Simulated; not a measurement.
**How an unstable CaBe structure lowers its energy**

Computed with an electronic-structure code, DFT PBE, scalar-relativistic, plane waves, PAW. All cells share a 420 eV cutoff and Γ-centred k meshes spaced at most 0.3 Å⁻¹ (0.19 for metals, 2π included).

The start was the nickel arsenide type (P6_3/mmc, No. 194), relaxed within its symmetry. A cell of 8 atoms (2 times the primitive one) was then disturbed at random, relaxed without symmetry and relaxed once more on a fine mesh. For metals, differences of a few meV/atom aren't resolved.

Before:

```cif
data_structure
_symmetry_space_group_name_H-M 'P6_3/mmc'
_symmetry_Int_Tables_number 194
_cell_length_a 3.7375
_cell_length_b 3.7375
_cell_length_c 8.4815
_cell_angle_alpha 90.000
_cell_angle_beta 90.000
_cell_angle_gamma 120.000
_cell_volume 102.60
loop_
_atom_site_label
_atom_site_type_symbol
_atom_site_symmetry_multiplicity
_atom_site_Wyckoff_symbol
_atom_site_fract_x
_atom_site_fract_y
_atom_site_fract_z
_atom_site_occupancy
Ca1 Ca 2 a 0.00000 0.00000 0.00000 1
Be1 Be 2 c 0.33333 0.66667 0.25000 1
```

After:

```cif
data_structure
_symmetry_space_group_name_H-M 'P6_3/mmc'
_symmetry_Int_Tables_number 194
_cell_length_a 5.0072
_cell_length_b 5.0072
_cell_length_c 4.1682
_cell_angle_alpha 90.000
_cell_angle_beta 90.000
_cell_angle_gamma 120.000
_cell_volume 90.51
loop_
_atom_site_label
_atom_site_type_symbol
_atom_site_symmetry_multiplicity
_atom_site_Wyckoff_symbol
_atom_site_fract_x
_atom_site_fract_y
_atom_site_fract_z
_atom_site_occupancy
Ca1 Ca 2 c 0.33333 0.66667 0.25000 1
Be1 Be 2 a 0.00000 0.00000 0.00000 1
```

Task: Is this a distortion of the same structure or a reconstruction, and what lowers the energy?

Result: A reconstruction, from P6_3/mmc (No. 194) to P6_3/mmc (No. 194). Be–Be bonds form, at 2.08 Å.

Task: What does it gain?

Result: 540 meV/atom, with the volume going from 25.65 to 22.63 Å³/atom. Against the elements the energy goes from 0.76 to 0.22 eV/atom, so the compound stays hypothetical.

Cost: 4 runs of about 19 core-minutes in all, on Arm Neoverse V1 (shared hosts).